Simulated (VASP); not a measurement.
Write an ASE script for VASP 6.6.1 that does the following.

```yaml
Task: relaxation of the atoms
Functional: PBEsol
Potentials_or_basis: VASP PAW PBE potentials, release 64 (Eu_2, S), 4f in core
Cutoff: 600 eV
k_mesh: 8 × 8 × 8
Occupations: gaussian, width 0.1 eV
Spin: collinear spin, ferromagnetic start
Starting_moments: "[7.0, 0.0] μB"
Fixed_moment: 0 μB
Hubbard_terms: Eu f U = 8 eV
Optimiser: FIRE
Further_INCAR_settings: ALGO = Fast; EDIFF = 1.00e-06
```

The structure of EuS lies in POSCAR:

```
EuS
1.0
    3.5759700000      0.0000000000      0.0000000000
    0.0000000000      3.5759700000      0.0000000000
    0.0000000000      0.0000000000      3.5759700000
Eu S
1 1
Direct
    0.5000000000      0.5000000000      0.5000000000
    0.0000000000      0.0000000000      0.0000000000
```

The cell was built by a generator and needn't be a form met in nature.

One way to write it, as run:

run.py

```python
from ase.calculators.vasp import Vasp
from ase.io import read
from ase.optimize import FIRE

atoms = read('POSCAR')
atoms.set_initial_magnetic_moments([7.0, 0.0])
calc = Vasp(
    directory='calc',
    xc='pbesol',
    pp='PBE',
    setups={'base': 'minimal', 'Eu': '_2'},
    prec='Accurate',
    encut=600,
    ediff=1e-06,
    ismear=0,
    sigma=0.1,
    lreal=False,
    lasph=True,
    nelm=150,
    algo='Fast',
    isif=2,
    lwave=True,
    lcharg=False,
    ispin=2,
    lorbit=11,
    nupdown=0,
    lmaxmix=6,
    ldautype=2,
    ldauprint=1,
    ldau_luj={'Eu': {'L': 3, 'U': 8, 'J': 0}},
    kpts=[8, 8, 8],
    gamma=True,
)
atoms.calc = calc
opt = FIRE(atoms, trajectory='relax.traj')
converged = opt.run(fmax=0.02, steps=40)
print('converged:', converged)

print('energy (eV):', atoms.get_potential_energy())
print('free energy (eV):', atoms.get_potential_energy(force_consistent=True))
print('forces (eV/A):')
print(atoms.get_forces())
print('stress (eV/A^3, Voigt):', atoms.get_stress())
print('Fermi level (eV):', calc.get_fermi_level())
print('moment (muB):', atoms.get_magnetic_moment())
print('site moments (muB):', atoms.get_magnetic_moments())
print('cell (A, degrees):', atoms.cell.cellpar())
print('volume (A^3):', atoms.get_volume())
print('scaled positions:')
print(atoms.get_scaled_positions())
```

Potentials or basis: VASP PAW PBE potentials, release 64 (Eu_2, S), 4f in core.

Command:

```sh
$ python run.py
```

Results of the run:

```json
{"Pressure after relaxing": "-5.6 GPa", "Net moment": "0.00 μB per cell", "Valence electrons inside the program's atomic spheres": "Eu 7.45; S 3.72"}
```

Caveat: the moment is held away from its start; the relaxation stopped at its first step, so nothing moved; U is put on an f shell that these potentials keep in the core, so it has next to no effect; the PAW data sets were made with another functional, which shifts forces and pressure a little; the total moment is fixed, so each spin has its own Fermi level.

Run time: 30 s on 1 thread of Intel(R) Xeon(R) 6975P-C (Granite Rapids), on a shared host, peak memory 0.22 GiB.
